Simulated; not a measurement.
## LuSb in the antiNiAs structure

Computed with an electronic-structure code (plane waves, PAW, 420 eV cutoff): PBE, scalar-relativistic, no spin polarisation, Γ-centred 8×8×6 mesh, 0.05 eV Gaussian smearing. The datasets are the program's generated set soft_2.

```
Lu Sb
1.0
     4.31023    0.00000    0.00000
    -2.15512    3.73277    0.00000
     0.00000    0.00000    7.04409
Lu Sb
2 2
Cartesian
  0.0000 2.4885 1.7610
  2.1551 1.2443 5.2831
  0.0000 0.0000 0.0000
  0.0000 0.0000 3.5220
```

This is a trial structure: such lanthanide and actinide compounds mostly take the rock-salt structure.

The cell above was scaled in volume, and shape and atoms were relaxed at each volume within its symmetry. Energies are counted from the cell above.

Cell and atoms are those of this level's equilibrium.

```
V (Å³/atom)  ΔE (meV/atom)  P (GPa)
      26.77           17.2      3.7
      27.20              ?        ?
      27.77            2.1      1.2
      28.33            0.0      0.0
      28.90            2.0     -1.1
      29.47            7.7     -1.9
      30.32           21.6     -3.3
      31.17           41.6     -4.4
```

(1) Fill in the withheld row.

(2) What do the points give for the equilibrium volume, the bulk modulus and its pressure derivative (third-order Birch–Murnaghan)?

Answers:

(1) ΔE (meV/atom): 8.8, P (GPa): 2.6.

(2) V0 = 28.33 Å³/atom, B0 = 57 GPa, B0′ = 5.4.

B0·V0 = 57.3 GPa × 28.33 Å³ = 10.13 eV/atom sets the scale: near the minimum ΔE ≈ ½ B0 V0 x², with x = V/V0 − 1, and a pressure of 0.6 GPa squeezes the volume by about 1 %. At the ends of the curve: x = −5.5 % predicts 15.2 meV/atom and the run gives 17.2; x = +10.0 % predicts 51.0 meV/atom and the run gives 41.6. Compression costs more and expansion less than the parabola says, since the crystal stiffens as it shrinks; B0′ measures that.

No spin–orbit coupling, a notable omission for heavy elements. The run is a metal.

Wall times with 4 atoms in the input, where recorded: PBE fixed-volume relaxation (7 runs), 12 to 26 s each; PBE single point, 28 s. They ran on 2 threads of Intel Xeon 6975P-C (Granite Rapids). Launch command: `dft run input.yaml --threads 2 --pin off --max-ram 2662MiB --backend cpu --events-out ev --progress --plain --runs-dir out`. The times give a sense of scale, and aren't a controlled comparison. The hosts were shared, so the times are rough. The program was a development build.
